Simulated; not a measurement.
# Strain and the gap of KH (zincblende)

Zincblende KH, relaxed with r2SCAN in a PAW code. Space group F-43m (No. 216), cubic; a = 6.208 Å in the conventional setting, 29.91 Å³ an atom. Around K lie 4 H at 2.69 Å; around H lie 4 K at 2.69 Å.

The axes x, y and z are those of this cell:
```
K H
1.0
     0.00000    3.10423    3.10423
     3.10423    0.00000    3.10423
     3.10423    3.10423    0.00000
K H
1 1
Direct
  0.00000 0.00000 0.00000
  0.25000 0.25000 0.25000
```

Unstrained: The PBE gap is indirect, 3.645 eV (X to L), below the direct gap of 3.805 eV at X. The r2SCAN gap is indirect, 3.946 eV (X to L), below the direct gap of 4.182 eV at X. The HSE06 gap is indirect, 4.598 eV (X to L), below the direct gap of 4.819 eV at X. Meshes: PBE 8×8×8, r2SCAN 8×8×8, HSE06 6×6×6. Strains are changes of length per length. After each strain the atoms were relaxed again with r2SCAN within the symmetry that the strain leaves, so tilts or polar shifts that break it weren't tested; points keep the names that they have in the unstrained zone. Under uniaxial strain the other axes carry as much stress as the strained one: the cell is very soft in shear and may be mechanically unstable. Simulation only: spin-unpolarised, and no claim that this is the phase found in nature.

Changes of the least gap in eV (an overlap counts as a negative gap):

| strain | volume change (%) | space group | PBE | r2SCAN | HSE06 | energy rise, r2SCAN (meV/atom) |
| --- | --- | --- | --- | --- | --- | --- |
| biaxial -2.67 % in x and y, z held | -5.3 | I-4m2 | +0.058 | +0.055 | +0.072 | 2.4 |
| uniaxial +2.43 % along x | +2.4 | I-4m2 | -0.036 | -0.035 | -0.044 | 0.8 |
| uniaxial -1.09 % along z | -1.1 | I-4m2 | +0.007 | +0.006 | +0.009 | 0.0 |

Biaxial -2.67 % in x and y, z held. HSE06: the gap goes from 4.598 to 4.670 eV (+0.072 eV). Stress change with r2SCAN, compression positive: xx +0.60, yy +0.60, zz +0.59 GPa.

Uniaxial +2.43 % along x, other directions held. HSE06: the gap goes from 4.598 to 4.554 eV (-0.044 eV). Stress change with r2SCAN, compression positive: xx -0.26, yy -0.22, zz -0.22 GPa.

Uniaxial -1.09 % along z, other directions held. HSE06: the gap goes from 4.598 to 4.607 eV (+0.009 eV). Stress change with r2SCAN, compression positive: xx +0.11, yy +0.11, zz +0.11 GPa.

The meshes of the hybrids are coarse, so their gaps aren't converged to the digits shown.

Wall-clock times with 2 atoms in the input: PBE single point (4 runs), 1.1 to 1.9 s each; r2SCAN single point (4 runs), 3 to 5.8 s each; HSE06 single point (4 runs), 26 to 61 s each. They ran on 2 to 4 threads (processor not recorded). Each time covers all that its run computed. The program was a development build.
